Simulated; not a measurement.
# CuTe: strong compression

One table from this session's results is given with a row withheld; the runs are named, their logs left out.

Method: DFT PBE, with the methods named in each step.

## The system as given

Symmetry: F-43m, No. 216, cubic system. The conventional cell has a = 6.098 Å, b = 6.098 Å, c = 6.098 Å, α = 90.00°, β = 90.00°, γ = 90.00°. Cu (site symmetry -43m) has 4 Te at 2.64 Å in its first shell of neighbours. Te (site symmetry -43m) has 4 Cu at 2.64 Å in its first shell of neighbours.

Structure file:

```cif
data_structure
_symmetry_space_group_name_H-M 'F-43m'
_symmetry_Int_Tables_number 216
_cell_length_a 6.0983
_cell_length_b 6.0983
_cell_length_c 6.0983
_cell_angle_alpha 90.000
_cell_angle_beta 90.000
_cell_angle_gamma 90.000
_cell_volume 226.79
loop_
_atom_site_label
_atom_site_type_symbol
_atom_site_symmetry_multiplicity
_atom_site_Wyckoff_symbol
_atom_site_fract_x
_atom_site_fract_y
_atom_site_fract_z
_atom_site_occupancy
Cu1 Cu 4 a 0.00000 0.00000 0.00000 1
Te1 Te 4 d 0.25000 0.25000 0.75000 1
```

The file gives the conventional cell by its symmetry; the runs use the cell typed in the input.

Whether this phase is the stable one at these pressures isn't tested.

Atoms are numbered in the order of the input: Cu1, Te2.

The first run:

Input file input.yaml:

```yaml
crystal:
  lattice:
    - [0.0, 3.0491526651, 3.0491526651]
    - [3.0491526651, 0.0, 3.0491526651]
    - [3.0491526651, 3.0491526651, 0.0]
  atoms:
    - { symbol: Cu, position: [0.0, 0.0, 0.0] }
    - { symbol: Te, position: [0.25, 0.25, 0.25] }
kpoints:
  mp_grid: { grid: [12, 12, 12] }
scf:
  occupations: { method: fermi_dirac, width: 0.1 }
hamiltonian:
  xc: pbe
  pseudopotentials: { kind: paw }
output:
  forces: true
  stress: true
relax:
  f_tol: 0.005
  max_steps: 40
  cell: {}
```

Command:

```
$ dft run input.yaml --threads 1 --pin off --max-ram 2048MiB --backend cpu --events-out ev --progress --plain --runs-dir out
```

Steps of the session up to this table: Cell relaxed at zero pressure, PAW; Volume scaled by 1, PAW; Volume scaled by 0.9, PAW; Volume scaled by 0.8, PAW; Volume scaled by 0.7, PAW; Volume scaled by 0.6, PAW; Volume scaled by 0.5, PAW; Volume scaled by 0.4, PAW; Volume scaled by 0.4, PAW (level accurate).

One table of the session follows, with a row left open; its other results are not shown here.

```
              method  volume over the first  volume (Å³/atom)  pressure (GPa)
                 PAW                      1            25.664            0.00
                 PAW                    0.9            23.097            7.54
                 PAW                    0.8                 ?               ?
                 PAW                    0.7            17.965           47.11
                 PAW                    0.6            15.398           97.56
                 PAW                    0.5            12.832          202.70
                 PAW                    0.4            10.265          441.56
PAW (level accurate)                    0.4            10.265          448.33
```

Q: Estimate the row for PAW, 0.8 from the others.

The run gave: volume (Å³/atom): 20.531; pressure (GPa): 21.31. In the column «volume (Å³/atom)» it lies between PAW, 0.7 (17.965) and PAW, 0.9 (23.097).

Limits of these values: At pressures up to 448 GPa the PAW spheres may overlap and frozen cores may not hold, so those PAW values are rough without an all-electron check. Warnings in the runs' records: written density without core change.

Run times: 9 timed runs behind this (inputs of 2 atoms) needed 6.3 to 41 s of wall time each (median 9.1 s), on one thread of Arm Neoverse V1. The hosts were shared, so the times are rough. The program was a development build.
